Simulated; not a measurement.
# CO on a two-dimensional sheet of C of the honeycomb type: a line through an energy map

Aim: follow the energy of CO on a two-dimensional sheet of C of the honeycomb type (8 atoms of substrate and one adsorbate in a 2 × 2 cell) along one coordinate, height of C9 above the plane of C1, with the other held at tilt of the C9-O10 axis from the surface normal = 45°.

Program: an electronic-structure code. Level of theory: DFT PBE+D3(BJ), scalar-relativistic, plane waves, PAW. These are calculated values, not measurements.

2 further runs of the same task are left out: 2 set aside as unsound or not needed.

## Step 1: The structure to begin with

The structure is monoclinic, space group Cm (No. 8). The conventional cell has a = 8.541 Å, b = 4.931 Å, c = 18.000 Å, α = 90.00°, β = 90.00°, γ = 90.00°. C (site symmetry m) has 3 C at 1.42 Å as nearest neighbours. Around C (site symmetry 1) lie 4 C at 1.42 to 1.44 Å. C (site symmetry m) is surrounded by 1 O at 1.22 Å. C (site symmetry m) has 4 C at 1.42 to 1.44 Å as nearest neighbours. C (site symmetry 1) is surrounded by 4 C at 1.42 to 1.44 Å and 1 O at 1.63 Å. C (site symmetry m) has 1 O at 1.16 Å as nearest neighbours. O (site symmetry m) has 2 C at 1.16 to 1.22 Å as nearest neighbours.

Structure file:

```
CELL_PARAMETERS angstrom
4.93140 0.00000 0.00000
-2.46570 4.27072 0.00000
0.00000 0.00000 18.00000
ATOMIC_POSITIONS crystal
C 0.16667 0.33333 0.22222
C 0.16667 0.83333 0.22222
C 0.66667 0.33333 0.22222
C 0.66667 0.83333 0.22222
C 0.33333 0.16667 0.22222
C 0.33333 0.66667 0.22222
C 0.83333 0.16667 0.22222
C 0.83333 0.66667 0.22222
C 0.50000 0.00000 0.23556
O 0.59603 0.90397 0.28112
```

This is the geometry of the first run shown, built on a cell relaxed beforehand with the same method.

## Step 2: The scan

Atoms count from 1 in the order of the input.

CO stands on one site of a rigid substrate while its tilt and height are varied at a fixed bond length.

- tilt of the C9-O10 axis from the surface normal: 7 values from 0 to 90 °
- height of C9 above the plane of C1: 6 values from 0.24 to 1.79 Å

Nothing else is relaxed. Points are written as (first, second).

## Step 3: Grid point (45°, 0.24 Å)

A dipole layer in the vacuum cancels the field that periodic copies would set up if the slab's two faces differ.

Input file input.yaml:

```yaml
crystal:
  lattice:
    - [4.9314011433, 1.0e-10, 0.0]
    - [-2.4657005717, 4.2707186663, 0.0]
    - [0.0, 0.0, 18.0]
  atoms:
    - { symbol: C, position: [0.1666666667, 0.3333333333, 0.2222222222] }
    - { symbol: C, position: [0.1666666667, 0.8333333333, 0.2222222222] }
    - { symbol: C, position: [0.6666666667, 0.3333333333, 0.2222222222] }
    - { symbol: C, position: [0.6666666667, 0.8333333333, 0.2222222222] }
    - { symbol: C, position: [0.3333333333, 0.1666666667, 0.2222222222] }
    - { symbol: C, position: [0.3333333333, 0.6666666667, 0.2222222222] }
    - { symbol: C, position: [0.8333333333, 0.1666666667, 0.2222222222] }
    - { symbol: C, position: [0.8333333333, 0.6666666667, 0.2222222222] }
    - { symbol: C, position: [0.5, 0.0, 0.2355555556] }
    - { symbol: O, position: [0.5960311285, -0.0960311285, 0.2811246592] }
basis:
  ecutwfc: 420
kpoints:
  mp_grid: { grid: [6, 6, 1] }
hamiltonian:
  xc: pbe
  pseudopotentials: { kind: paw, paw: { folder: soft_1 } }
  dispersion: d3bj
scf:
  occupations: { method: gaussian, width: 0.1 }
output:
  forces: true
  eigenvalues: true
efield:
  axis: 3
  dipole_correction: true
  ramp_width: 0.04
```

Started as:

```bash
$ dft run input.yaml --threads 1 --pin off --max-ram 3072MiB --backend cpu --events-out ev --progress --plain --runs-dir out
```

Output (excerpt; [...] marks lines left out):

```text
Warning: RAYON_NUM_THREADS=1 ignored (pool sized by the plan → 1); use --threads N
[...]
Pseudopotentials: kind: paw
Pseudopotential: C, paw, valence charge 4, recommended cutoff 420 eV (normal), <dir>
Pseudopotential: O, paw, valence charge 6, recommended cutoff 420 eV (normal), <dir>
Functional definition: PBE
[...]
Crystal: 10 atoms, lattice volume = 379.091 Å³
Basis set: ecut = 420 eV, 7375 PW (Γ), exchange–correlation on 72×72×250 points (8 copies of the dense FFT grid, shifted against one another)
Bands: 31, of which v1, the nominal top of the filled ones, is band 21 counted from 1 (20 counted from 0)
Symmetry: 2 space group operations
Space group: Cm (ITA 8), of the structure as read, at distance tolerance 7.2e-5 Å
k-points: 13 of 36 (time reversal used)
[...]
SCF iter   1: F=—  HF=-2800.543812 eV  |F-HF|=—  |Δ(HF+E_count)|=         —  Δρ=5.78e-2  dr2=1.19e1  ethr=3.10e-3  p=-0.000 e·Å  D=-7.43e-8 V/Å  ΔV_dip=0.00 eV  dr2_dipole=2.74e-3  V_vac-E_F(+/−)=6.59/6.59 eV  ⟨swp⟩=8.7  Hψ=2795  notcnv=0  defer=9
[...]
SCF iter  12: F=-2795.962104 eV  HF=-2795.962104 eV  |F-HF|=1.04e-7  |Δ(HF+E_count)|=   1.30e-7  Δρ=2.49e-6  dr2=2.24e-8  ethr=2.38e-10  p=0.045 e·Å  D=2.15e-2 V/Å  ΔV_dip=-0.39 eV  dr2_dipole=2.03e-10  V_vac-E_F(+/−)=2.09/2.48 eV  ⟨swp⟩=20.2  Hψ=3207  notcnv=0
[...]
SCF converged after 12 iterations
Free energy (F): -2795.962104 eV
[...]
E sigma→0 (E₀):  -2795.954551 eV
Entropy (-TS):   -0.015105 eV (-1.511 meV/atom)
Fermi energy:    0.415429 eV
Dipole field:    D = 0.021460 V/Å  (p = 0.044958 e·Å, saw-weighted, corrected)
Work function:   Φ+ = 2.0940 eV   Φ− = 2.4804 eV
Levels:          The Fermi level and band energies are counted from a zero that moves with the ramp; work functions are not
[...]
--- Forces (eV/Å), atoms counted from 1 ---
  atom   1  C     -0.12555114     0.07248698     0.42709155
  atom   2  C     -2.91724559    -2.88840584    -2.65659380
  atom   3  C      1.04281004     3.97061171    -2.65659380
  atom   4  C     12.65929535    -7.30884758    -9.98643012
  atom   5  C     -4.03147666     2.32757413    -1.55018942
  atom   6  C     -4.92771559   -11.71608011    -8.48216319
  atom   7  C      7.68256521    10.12556694    -8.48216319
  atom   8  C      0.47018025    -0.27145869     0.63519353
[...]
--- Band table (eV; the first three rows and the last of 13) ---
[...]
```

Wall time 4.8 s (1 thread of AMD EPYC 9R45 (Zen 5), shared host); peak memory 0.53 GiB.

From the log: work function 2.09 eV (top face), 2.48 eV (bottom face); dipole along +c 0.045 e·Å per cell.

## Step 4: Point (45°, 0.46 Å)

input.yaml, as its differences from that of step 3:

```diff
@@ -14,4 +14,4 @@
     - { symbol: C, position: [0.8333333333, 0.6666666667, 0.2222222222] }
-    - { symbol: C, position: [0.5, 0.0, 0.2355555556] }
-    - { symbol: O, position: [0.5960311285, -0.0960311285, 0.2811246592] }
+    - { symbol: C, position: [0.5, 0.0, 0.2477777778] }
+    - { symbol: O, position: [0.5960311285, -0.0960311285, 0.2933468815] }
 basis:
@@ -29,2 +29,6 @@
   eigenvalues: true
+  write_density: true
+  write_potential: true
+  elf: true
+  volumetric_format: npy
 efield:
```

Started as:

```bash
$ dft run input.yaml --threads 1 --pin off --max-ram 3072MiB --backend cpu --events-out ev --progress --plain --runs-dir out
```

Output (excerpt; [...] marks lines left out):

```text
Warning: RAYON_NUM_THREADS=1 ignored (pool sized by the plan → 1); use --threads N
[...]
[... 4 set-up lines as earlier in the session ...]
[...]
Crystal: 10 atoms, lattice volume = 379.091 Å³
Basis set: ecut = 420 eV, 7375 PW (Γ), exchange–correlation on 72×72×250 points (8 copies of the dense FFT grid, shifted against one another)
Bands: 31, of which v1, the nominal top of the filled ones, is band 21 counted from 1 (20 counted from 0)
[... 2 set-up lines as earlier in the session ...]
k-points: 13 of 36 (time reversal used)
[...]
SCF iter   1: F=—  HF=-2806.934661 eV  |F-HF|=—  |Δ(HF+E_count)|=         —  Δρ=5.91e-2  dr2=1.18e1  ethr=3.10e-3  p=-0.000 e·Å  D=-2.13e-7 V/Å  ΔV_dip=0.00 eV  dr2_dipole=4.66e-3  V_vac-E_F(+/−)=6.81/6.81 eV  ⟨swp⟩=8.9  Hψ=2734  notcnv=0  defer=7
[...]
WARN: The output density's exchange-correlation potential varies sharply where the density is thin. Do not read a vacuum level from v_tot or v_xc, or from such a field of the output density. On a cell that repeats whose density bears no net charge and no dipole along the vacuum's axis use [...]
SCF converged after 10 iterations
Free energy (F): -2802.436798 eV
[...]
E sigma→0 (E₀):  -2802.434525 eV
Entropy (-TS):   -0.004546 eV (-0.455 meV/atom)
Fermi energy:    -0.318065 eV
Dipole field:    D = 0.012002 V/Å  (p = 0.025144 e·Å, saw-weighted, corrected)
Work function:   Φ+ = 2.9512 eV   Φ− = 3.1672 eV
Levels:          The Fermi level and band energies are counted from a zero that moves with the ramp; work functions are not
[...]
--- Forces (eV/Å), atoms counted from 1 ---
  atom   1  C      0.07819534    -0.04514610     1.16232231
  atom   2  C     -1.42947489    -2.23721217    -3.31273048
  atom   3  C      1.22274513     2.35656765    -3.31273048
  atom   4  C      7.75613097    -4.47800430    -3.98354375
  atom   5  C     -2.96632324     1.71260752    -1.84000760
  atom   6  C     -4.06176657    -7.12625043    -8.08785834
  atom   7  C      4.14063062     7.08071825    -8.08785834
  atom   8  C     -0.15065166     0.08697878     0.52057364
[...]
--- Band table (eV; the first three rows and the last of 13) ---
[...]
```

It took 6.7 s on 1 thread of AMD EPYC 9R45 (Zen 5), shared host; peak memory 0.52 GiB.

This gives work function 2.95 eV (top face), 3.17 eV (bottom face); dipole along +c 0.025 e·Å per cell.

Axes a, b and c in the maps are those of this run's conventional cell (a, b, c = 8.541, 4.931, 18.000 Å).

Density in a lattice plane of the grid's cell (edges 8.54 and 18.00 Å, at 0.250 of the third edge), which holds C and O.

Ten even steps from '0' (0.00 e/Å³) to '9' (7.78 e/Å³):
```
000000000000
000000000000
000000000000
000000000000
000000000000
000000000000
000000000000
000000000000
000000000000
000000000000
000000000000
000000000000
000000000000
000092000000
111221110001
120001120002
000000000000
000000000000
000000000000
000000000000
```
Columns run along the first of these edges and rows up along the second, over one cell in 12 and 20 even steps from the bottom left corner. Atoms in the plane (fractional): C at (0.92, 0.22), C at (0.42, 0.22), C at (0.08, 0.22), C at (0.58, 0.22), C at (0.25, 0.25), O at (0.35, 0.29).

ELF in the same plane.

Values, 12 rows by 6 columns:
```
0.00 0.00 0.00 0.00 0.00 0.00
0.00 0.00 0.00 0.00 0.00 0.00
0.00 0.00 0.00 0.00 0.00 0.00
0.00 0.00 0.00 0.00 0.00 0.00
0.00 0.00 0.00 0.00 0.00 0.00
0.00 0.00 0.00 0.00 0.00 0.00
0.00 0.00 0.02 0.00 0.00 0.00
0.03 0.02 0.86 0.02 0.03 0.01
0.87 0.69 0.49 0.82 0.44 0.47
0.49 0.24 0.16 0.58 0.34 0.30
0.00 0.00 0.01 0.02 0.00 0.00
0.00 0.00 0.00 0.00 0.00 0.00
```
Columns run along the first of these edges and rows up along the second, over one cell in 6 and 12 even steps from the bottom left corner. Atoms in the plane (fractional): C at (0.92, 0.22), C at (0.42, 0.22), C at (0.08, 0.22), C at (0.58, 0.22), C at (0.25, 0.25), O at (0.35, 0.29).

Both are smooth fields of the valence electrons: close to the nuclei they are not physical.

Outside the cores ELF peaks at 0.93 on the C–C line, 0.7 Å from C; 0.90 beside O, off the lines to its neighbours, 0.7 Å from O; 0.87 beside C, off the lines to its neighbours, 0.6 Å from C.

## Step 5: Point (45°, 0.68 Å)

input.yaml, as its differences from that of step 4:

```diff
@@ -14,4 +14,4 @@
     - { symbol: C, position: [0.8333333333, 0.6666666667, 0.2222222222] }
-    - { symbol: C, position: [0.5, 0.0, 0.2477777778] }
-    - { symbol: O, position: [0.5960311285, -0.0960311285, 0.2933468815] }
+    - { symbol: C, position: [0.5, 0.0, 0.26] }
+    - { symbol: O, position: [0.5960311285, -0.0960311285, 0.3055691037] }
 basis:
@@ -29,6 +29,2 @@
   eigenvalues: true
-  write_density: true
-  write_potential: true
-  elf: true
-  volumetric_format: npy
 efield:
```

Started as:

```bash
$ dft run input.yaml --threads 1 --pin off --max-ram 3072MiB --backend cpu --events-out ev --progress --plain --runs-dir out
```

Output (excerpt; [...] marks lines left out):

```text
[...]
SCF converged after 10 iterations
Free energy (F): -2807.996896 eV
[...]
E sigma→0 (E₀):  -2807.991828 eV
Entropy (-TS):   -0.010135 eV (-1.013 meV/atom)
Fermi energy:    -0.701801 eV
Dipole field:    D = -0.023387 V/Å  (p = -0.048996 e·Å, saw-weighted, corrected)
Work function:   Φ+ = 3.6884 eV   Φ− = 3.2674 eV
Levels:          The Fermi level and band energies are counted from a zero that moves with the ramp; work functions are not
[...]
--- Forces (eV/Å), atoms counted from 1 ---
  atom   1  C     -0.40878298     0.23601096     1.40029197
  atom   2  C     -0.90816354    -1.23293731    -2.95922340
  atom   3  C      0.61367327     1.40296135    -2.95922340
  atom   4  C      5.24075220    -3.02574969    -4.57256342
  atom   5  C     -1.83216299     1.05779979    -1.38683259
  atom   6  C     -2.41893499    -4.28169131    -6.94877354
  atom   7  C      2.49858595     4.23570481    -6.94877354
  atom   8  C     -0.68259133     0.39409429     0.67828897
[...]
--- Band table (eV; the first three rows and the last of 13) ---
[...]
```

It took 4.2 s on 1 thread of AMD EPYC 9R45 (Zen 5), shared host; peak memory 0.52 GiB.

Read from this run: work function 3.69 eV (top face), 3.27 eV (bottom face); dipole along +c -0.049 e·Å per cell.

## Step 6: Grid point (45°, 0.94 Å)

input.yaml, as its differences from that of step 5:

```diff
@@ -14,4 +14,4 @@
     - { symbol: C, position: [0.8333333333, 0.6666666667, 0.2222222222] }
-    - { symbol: C, position: [0.5, 0.0, 0.26] }
-    - { symbol: O, position: [0.5960311285, -0.0960311285, 0.3055691037] }
+    - { symbol: C, position: [0.5, 0.0, 0.2744444444] }
+    - { symbol: O, position: [0.5960311285, -0.0960311285, 0.3200135481] }
 basis:
```

Started as:

```bash
$ dft run input.yaml --threads 1 --pin off --max-ram 3072MiB --backend cpu --events-out ev --progress --plain --runs-dir out
```

Output (excerpt; [...] marks lines left out):

```text
[...]
SCF converged after 10 iterations
Free energy (F): -2813.445093 eV
[...]
E sigma→0 (E₀):  -2813.443280 eV
Entropy (-TS):   -0.003627 eV (-0.363 meV/atom)
Fermi energy:    -1.144579 eV
Dipole field:    D = -0.060992 V/Å  (p = -0.127779 e·Å, saw-weighted, corrected)
Work function:   Φ+ = 4.4741 eV   Φ− = 3.3763 eV
Levels:          The Fermi level and band energies are counted from a zero that moves with the ramp; work functions are not
[...]
--- Forces (eV/Å), atoms counted from 1 ---
  atom   1  C     -0.38211626     0.22061492     1.03409519
  atom   2  C     -0.71676401    -0.67409041    -1.89142349
  atom   3  C      0.22539741     0.95778105    -1.89142349
  atom   4  C      3.01127086    -1.73855804    -5.38814405
  atom   5  C     -1.61142891     0.93035891    -1.18134473
  atom   6  C     -0.89316492    -2.38074133    -4.70114384
  atom   7  C      1.61520001     1.96387418    -4.70114384
  atom   8  C     -0.82356172     0.47548358     0.83480672
[...]
--- Band table (eV; the first three rows and the last of 13) ---
[...]
```

Run time: 5.4 s. Hardware: 1 thread of AMD EPYC 9R45 (Zen 5), shared host; peak memory 0.53 GiB.

Read from this run: work function 4.47 eV (top face), 3.38 eV (bottom face); dipole along +c -0.128 e·Å per cell.

## Step 7: The run at (45°, 1.29 Å)

input.yaml, as its differences from that of step 6:

```diff
@@ -14,4 +14,4 @@
     - { symbol: C, position: [0.8333333333, 0.6666666667, 0.2222222222] }
-    - { symbol: C, position: [0.5, 0.0, 0.2744444444] }
-    - { symbol: O, position: [0.5960311285, -0.0960311285, 0.3200135481] }
+    - { symbol: C, position: [0.5, 0.0, 0.2938888889] }
+    - { symbol: O, position: [0.5960311285, -0.0960311285, 0.3394579926] }
 basis:
```

Started as:

```bash
$ dft run input.yaml --threads 1 --pin off --max-ram 3072MiB --backend cpu --events-out ev --progress --plain --runs-dir out
```

Output (excerpt; [...] marks lines left out):

```text
Warning: RAYON_NUM_THREADS=1 ignored (pool sized by the plan → 1); use --threads N
[...]
[... 4 set-up lines as earlier in the session ...]
[...]
Crystal: 10 atoms, lattice volume = 379.091 Å³
Basis set: ecut = 420 eV, 7375 PW (Γ), exchange–correlation on 72×72×250 points (8 copies of the dense FFT grid, shifted against one another)
Bands: 31, of which v1, the nominal top of the filled ones, is band 21 counted from 1 (20 counted from 0)
[... 2 set-up lines as earlier in the session ...]
k-points: 13 of 36 (time reversal used)
[...]
SCF converged after 9 iterations
Free energy (F): -2818.413463 eV
[...]
E sigma→0 (E₀):  -2818.413403 eV
Entropy (-TS):   -0.000120 eV (-0.012 meV/atom)
Fermi energy:    -1.510805 eV
Dipole field:    D = -0.068959 V/Å  (p = -0.144469 e·Å, saw-weighted, corrected)
Work function:   Φ+ = 4.8877 eV   Φ− = 3.6464 eV
Levels:          The Fermi level and band energies are counted from a zero that moves with the ramp; work functions are not
[...]
--- Forces (eV/Å), atoms counted from 1 ---
  atom   1  C      0.62335157    -0.35989220     0.15077880
  atom   2  C     -0.92514699    -0.92502837    -1.18178854
  atom   3  C      0.33852457     1.26371498    -1.18178854
  atom   4  C      0.90497176    -0.52248569    -3.46788911
  atom   5  C     -2.25982347     1.30470969    -1.42296737
  atom   6  C     -0.13205975    -0.71637317    -2.24809367
  atom   7  C      0.55436749     0.47255368    -2.24809367
  atom   8  C     -0.17887912     0.10327591     0.18928168
[...]
--- Band table (eV; the first three rows and the last of 13) ---
[...]
```

Run time: 4 s. Hardware: 1 thread of AMD EPYC 9R45 (Zen 5), shared host; peak memory 0.53 GiB.

Read from this run: gap on the mesh 0.40 eV (a mesh can miss band crossings, so it may be none); dipole along +c -0.144 e·Å per cell.

## Step 8: Grid point (45°, 1.79 Å)

input.yaml, as its differences from that of step 7:

```diff
@@ -14,4 +14,4 @@
     - { symbol: C, position: [0.8333333333, 0.6666666667, 0.2222222222] }
-    - { symbol: C, position: [0.5, 0.0, 0.2938888889] }
-    - { symbol: O, position: [0.5960311285, -0.0960311285, 0.3394579926] }
+    - { symbol: C, position: [0.5, 0.0, 0.3216666667] }
+    - { symbol: O, position: [0.5960311285, -0.0960311285, 0.3672357703] }
 basis:
```

Started as:

```bash
$ dft run input.yaml --threads 1 --pin off --max-ram 3072MiB --backend cpu --events-out ev --progress --plain --runs-dir out
```

Output (excerpt; [...] marks lines left out):

```text
[...]
SCF converged after 10 iterations
Free energy (F): -2822.863746 eV
[...]
E sigma→0 (E₀):  -2822.863177 eV
Entropy (-TS):   -0.001138 eV (-0.114 meV/atom)
Fermi energy:    -2.457212 eV
Dipole field:    D = -0.065354 V/Å  (p = -0.136916 e·Å, saw-weighted, corrected)
Work function:   Φ+ = 5.7567 eV   Φ− = 4.5803 eV
Levels:          The Fermi level and band energies are counted from a zero that moves with the ramp; work functions are not
[...]
--- Forces (eV/Å), atoms counted from 1 ---
  atom   1  C      0.50809265    -0.29334743    -0.11467607
  atom   2  C     -0.50684822    -0.29417395    -0.88711667
  atom   3  C      0.00133800     0.58603041    -0.88711667
  atom   4  C      0.32411422    -0.18712743    -1.05854660
  atom   5  C     -1.05023024     0.60635071    -1.27296339
  atom   6  C     -0.15480092    -0.17869954    -0.75999901
  atom   7  C      0.07735788     0.22341130    -0.75999901
  atom   8  C     -0.00077713     0.00044867    -0.12310862
[...]
--- Band table (eV; the first three rows and the last of 13) ---
[...]
```

It took 4.8 s on 1 thread of AMD EPYC 9R45 (Zen 5), shared host; peak memory 0.53 GiB.

Read from this run: gap on the mesh 0.26 eV (a mesh can miss band crossings, so it may be none); dipole along +c -0.137 e·Å per cell.

## Step 9: What came out

| height of C9 above the plane of C1 (Å) | step | energy (eV) | slope (eV per Å) | band gap on the k-mesh (eV) | dipole moment (e·Å) |
| --- | --- | --- | --- | --- | --- |
| 0.24 | 3 | 26.9 | −32.8 | 0.00 | 0.045 |
| 0.46 | 4 | 20.4 | −26.9 | 0.00 | 0.025 |
| 0.68 | 5 | 14.9 | −23.7 | 0.00 | −0.049 |
| 0.94 | 6 | 9.4 | −17.9 | 0.00 | −0.128 |
| 1.29 | 7 | 4.5 | −11.4 | 0.40 | −0.144 |
| 1.79 | 8 | 0.0 | −5.9 | 0.26 | −0.137 |

Energies count from the lowest point of the line. Slopes come from the forces (and the stress, where the cell changes), not from differences of energies.

What this shows: The energy is lowest at the end of the line, 1.79 Å, so the minimum along this coordinate may lie outside the range. The highest point computed, at 0.24 Å, lies 26.9 eV above the lowest. The gap on the mesh reads zero on part of the line; semilocal functionals close small gaps early. This is one cut through a surface in two coordinates; the map's lowest point lies off it. The gap on the mesh closes on part of the grid. The final runs have no spin polarisation, so no magnetic state was tried and one may lie lower. Where forces pass 15 eV/Å atoms stand far too close, the PAW spheres overlap strongly and those numbers are rough.
